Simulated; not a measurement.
## KCl, settings compared

Input:

```yaml
crystal:
  lattice:
    - [4.873594, 0.0, 0.0]
    - [0.0, 4.873594, 0.0]
    - [0.0, 0.0, 4.873594]
  atoms:
    - { symbol: K, position: [0.0, 0.0, 0.0] }
    - { symbol: Cl, position: [0.5, 0.5, 0.5] }
  symmetry: { tolerance: 0.0003 }
kpoints:
  mp_grid: { grid: [4, 4, 4], shift: [0, 0, 0] }
magnetization:
  spin_polarized: false
scf:
  occupations: { method: fermi_dirac, width: 0.0415 }
hamiltonian:
  pseudopotentials: { kind: paw }
  xc: pbe
basis:
  ecutwfc: 420
output:
  forces: true
  stress: true
  eigenvalues: true
relax:
  max_steps: 40
  cell: {}
```

The command:

```bash
dft run input.yaml --threads 1 --pin off --max-ram 2560MiB --backend cpu --events-out ev --progress --plain --runs-dir out
```

Origin of the cell: a known structure type with other elements, at an estimated volume, so it need not be a known compound.

Output of this run (shortened):

```
SCF iter   1: F=—  HF=-2620.152881 eV  Δρ=1.73e-3  dr2=9.13e-3
SCF iter   2: F=—  HF=-2620.152490 eV  Δρ=9.04e-4  dr2=1.20e-3
SCF iter   3: F=—  HF=-2620.152912 eV  Δρ=3.91e-4  dr2=2.83e-4
SCF iter   4: F=—  HF=-2620.153367 eV  Δρ=7.01e-5  dr2=1.36e-5
SCF iter   5: F=—  HF=-2620.153397 eV  Δρ=1.68e-5  dr2=3.37e-7
SCF iter   6: F=-2620.153398 eV  HF=-2620.153398 eV  Δρ=3.14e-6  dr2=2.45e-8
relax step   1: F+E_penalty+E_count = -2620.153398 eV  Δ(F+E_penalty+E_count) = +0.000e0 eV  max|allowed force component| = 0.0 eV/Å  Δτ_max = 0.0000 Å  P = -2.532 GPa  Ω = 115.757 Å³  (6 SCF […]
relax step   2: F+E_penalty+E_count = -2620.293758 eV  Δ(F+E_penalty+E_count) = -1.404e-1 eV  max|allowed force component| = 0.0 eV/Å  Δτ_max = 0.0000 Å  P = -2.687 GPa  Ω = 107.143 Å³  energ […]
relax step   3: F+E_penalty+E_count = -2620.561356 eV  Δ(F+E_penalty+E_count) = -2.676e-1 eV  max|allowed force component| = 0.0 eV/Å  Δτ_max = 0.0000 Å  P = -2.896 GPa  Ω = 91.855 Å³  energy […]
relax step   4: F+E_penalty+E_count = -2620.809778 eV  Δ(F+E_penalty+E_count) = -2.484e-1 eV  max|allowed force component| = 0.0 eV/Å  Δτ_max = 0.0000 Å  P = -2.810 GPa  Ω = 78.095 Å³  energy […]
relax step   5: F+E_penalty+E_count = -2621.005171 eV  Δ(F+E_penalty+E_count) = -1.954e-1 eV  max|allowed force component| = 0.0 eV/Å  Δτ_max = 0.0000 Å  P = -1.942 GPa  Ω = 65.486 Å³  energy […]
relax step   6: F+E_penalty+E_count = -2621.064117 eV  Δ(F+E_penalty+E_count) = -5.895e-2 eV  max|allowed force component| = 0.0 eV/Å  Δτ_max = 0.0000 Å  P = +0.697 GPa  Ω = 54.575 Å³  energy […]
relax step   7: F+E_penalty+E_count = -2621.068116 eV  Δ(F+E_penalty+E_count) = -3.999e-3 eV  max|allowed force component| = 0.0 eV/Å  Δτ_max = 0.0000 Å  P = -0.022 GPa  Ω = 56.550 Å³  energy […]
relax step   8: F+E_penalty+E_count = -2621.067965 eV  Δ(F+E_penalty+E_count) = +1.504e-4 eV  max|allowed force component| = 0.0 eV/Å  Δτ_max = 0.0000 Å  P = -0.022 GPa  Ω = 56.550 Å³  stress off target by 2.21e-2 GPa […]
SCF 8 converged in 5 iterations: F = -2621.067965 eV  dr2 = 5.11e-12
basis re-selected at this cell: Δ(F+E_penalty+E_count) = +1.504e-4 eV, ΔP = -0.000 GPa vs the last step (what re-selecting the basis moved, of the pressure what is left beyond the Pulay corre […]
SCF converged after 5 iterations
Free energy (F): -2621.067965 eV
Harris-Foulkes:  -2621.067965 eV  (|F-HF|=2.46e-11)
Internal energy: -2621.067965 eV  (E = F + TS)
E sigma→0 (E₀):  -2621.067965 eV
Fermi energy:    4.572614 eV
--- Per-component energies (eV) ---
  E_band       = -120.431841
  E_kinetic    = 415.722059
  E_local      = -760.805195  (includes V_loc(G=0)·N_el)
  E_nonlocal   = 40.988948
  E_hartree    = 248.661250
  E_xc         = -243.118647
  E_vxc        = -287.969210  (∫ρ·V_xc dr)
  E_paw        = -1441.111253  (= ΣΔE_a)
  E_vpaw       = -25.691032  (= ΣTr[D̂ρ^β])
  E_aug_tail   = 0.000086  (compensation charges beyond the density's cutoff)
  E_ewald      = -881.405214
  E_smearing   = -0.000000  (= −TS)
  Σ components = -2621.067965   (vs F -2621.067965, Δ=0.00e0)
--- Forces (eV/Å), atoms counted from 1 ---
  atom   1  K     -0.000000     0.000000     0.000000
  atom   2  Cl     0.000000    -0.000000     0.000000
  max |Σ_I F_I| component: 0.0 eV/Å
--- Stress (GPa, compression-positive) ---
       -0.022127      -0.000000       0.000000
       -0.000000      -0.022127       0.000000
        0.000000       0.000000      -0.022127
  P = ⅓ Tr σ = -0.0221 GPa (-0.221 kbar)
--- Relaxed structure (7 steps of the walk, 7 accepted, 1 SCFs on fresh bases) ---
  F+E_penalty+E_count = -2621.067965 eV   max|allowed force component| = 0.0 eV/Å   (the final SCF, on the basis selected at the relaxed cell)
  cell:  # Å, volume = 56.5502 Å³
    - [3.838352, 0.0, 0.0]
    - [0.0, 3.838352, 0.0]
    - [0.0, 0.0, 3.838352]
  atoms:
    - { symbol: K, position: [0.0, 0.0, 0.0] }
    - { symbol: Cl, position: [0.5, 0.5, 0.5] }
```

The same input was run again with these changes:

1. `scf.n_extra_bands` default → 1; `scf.occupations.method` fermi_dirac → cold; `scf.occupations.width` 0.0415 → 0.005
2. `scf.mixing.preconditioner` default → kerker
3. `scf.occupations.width` 0.0415 → default; `scf.occupations.method` fermi_dirac → tetrahedron; `basis.ecutwfc` 420 → "350 eV"
4. `scf.algorithm` default → density_mixing

| run | end | SCF iterations | volume (Å³/atom) | max force component (eV/Å) | gap on mesh (eV) | moment (μB) | ΔE(σ→0) (meV/atom) |
| --- | --- | --- | --- | --- | --- | --- | --- |
| base | converged | 46 | 28.28 | 0.000 | 4.80 | – | 0 |
| 1 | converged | 46 | 28.28 | 0.000 | 4.80 | – | 0.00 |
| 2 | converged | 48 | 28.28 | 0.000 | 4.80 | – | 0.00 |
| 3 | converged | 73 | 28.25 | 0.000 | 4.80 | – | 0.73 |
| 4 | converged | 46 | 28.28 | 0.000 | 4.80 | – | 0.00 |

Energies are compared only where functional, datasets, charge and starting cell are the same.

Caveats of the base run: the relaxation held the start's symmetry, so the end may be a saddle point.

Run 3: forces and stress under tetrahedra may miss the slope of the energy; the cutoff lies below the datasets' advice.

The base run ran for 4.2 s on 1 thread of AMD EPYC 9R45 96-Core Processor (Zen 5), on a shared host, peak memory 0.36 GiB, from the program's own first density.
